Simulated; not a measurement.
Level of theory: DFT PBE, scalar-relativistic, plane waves, PAW. All cells share a 420 eV cutoff and Γ-centred k meshes spaced at most about 0.3 Å⁻¹ (about 0.25 or finer for metals, 2π included). No spin polarisation in the final relaxations.

These are static total energies at zero pressure. All come from trial cells, and lower structures may exist.

Problem. These unrelaxed guesses for BeCdCu₃ are each relaxed within their symmetry. Order them by the energy at which they end, lowest first.
A.

```
Be Cd Cu
1.0
     2.16629   -3.73139    0.00000
     2.16629    3.73139    0.00000
     0.00000    0.00000    4.99732
Be Cd Cu
1 1 3
Cartesian
  0.0000 0.0000 2.4987
  0.0000 0.0000 0.0000
  2.1663 0.0000 2.4987
  1.0831 1.8657 2.4987
  1.0831 -1.8657 2.4987
```

B.

```
Be Cd Cu
1.0
     3.83312    0.00000    0.00000
     0.00000    3.83312    0.00000
     0.00000    0.00000    3.83312
Be Cd Cu
1 1 3
Direct
  0.00000 0.00000 0.00000
  0.50000 0.50000 0.50000
  0.50000 0.00000 0.00000
  0.00000 0.50000 0.00000
  0.00000 0.00000 0.50000
```

C.

```
Be Cd Cu
1.0
     4.54179    0.00000    0.00000
    -2.27089    3.93330    0.00000
     0.00000    0.00000    3.98481
Be Cd Cu
1 1 3
Direct
  0.00000 0.00000 0.00000
  0.00000 0.00000 0.50000
  0.50000 0.00000 0.50000
  0.00000 0.50000 0.50000
  0.50000 0.50000 0.50000
```

Solution. B (ends in Pm-3m, antiperovskite type, 0 meV/atom), A (ends in P6/mmm, 91 meV/atom), C (ends in P6/mmm, 0.55 eV/atom). Even the lowest end lies +0.31 eV/atom against the elements.

Cells relaxed within their symmetry can be saddle points. Some structure types and database cells were kept out of the candidates from the start, so a known form may be missing.

Cost: 3 of the runs behind this (PBE cell relaxation; inputs of 5 atoms) took 42 s to 1.7 min of wall time each, on one thread of Arm Neoverse V1. Launch command: `dft run input.yaml --threads 1 --pin off --max-ram 2560MiB --backend cpu --events-out ev --progress --plain --runs-dir out`. The hosts were shared with other jobs. The program was a development build.
